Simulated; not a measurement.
Structures of Te3As: which is lowest?

Plane-wave DFT with scalar-relativistic PAW potentials, cutoff 420 eV, Γ-centred meshes chosen by cell and gap, Gaussian smearing with energies taken to zero width. Every cell was relaxed (cell and atoms) in a run of its own, within the symmetry of its start. Functional: PBE.

Relaxed structures (starts from databases or built by putting these elements on another compound's sites):
A. P6_3/mmc, 8 atoms in the computed cell, a = 5.101 Å, c = 10.452 Å; sites (symmetry × multiplicity) Te -6m2 × 2 + 3m. × 4, As -6m2 × 2; start: built
B. I4/mmm, 4 atoms in the computed cell, a = 4.130 Å, c = 16.809 Å; sites (symmetry × multiplicity) Te -4m2 × 4 + 4/mmm × 2, As 4/mmm × 2; start: built
C. Fm-3m, 4 atoms in the computed cell, a = 7.475 Å; sites (symmetry × multiplicity) Te -43m × 8 + m-3m × 4, As m-3m × 4; start: built

Task: Rank them by energy. Could pressure change the order?

Result:
```tsv
structure	group	E − E(lowest) (meV/atom)	V (Å³/atom)	gap on mesh (eV)
A	P6_3/mmc	0.0	29.44	0.00
B	I4/mmm	72	35.83	0.00
C	Fm-3m	145	26.10	0.00
```

A is lowest, 72 meV/atom under B. C is denser by 3.34 Å³/atom, so pressure favours it: ΔE/ΔV, with ΔE in eV and 1 eV/Å³ = 160.2 GPa, gives about 7 GPa for equal enthalpy if both cells were rigid, a rough figure since the two compress differently. Other structures may lie lower than all of these, and vibrations aren't counted.

Spin-orbit coupling is left out, which matters for the bands of heavy elements.

Time and hardware: 3 timed runs behind this (PBE cell relaxation; inputs of 4 to 8 atoms) took 32 s to 22 min of wall time each, on one thread of Intel Xeon 6975P-C (Granite Rapids) or Intel Xeon Platinum 8488C (Sapphire Rapids). Launch command: `dft run input.yaml --threads 1 --pin off --max-ram 2560MiB --backend cpu --events-out ev --progress --plain --runs-dir out`. The hosts were shared, and the program was a development build.
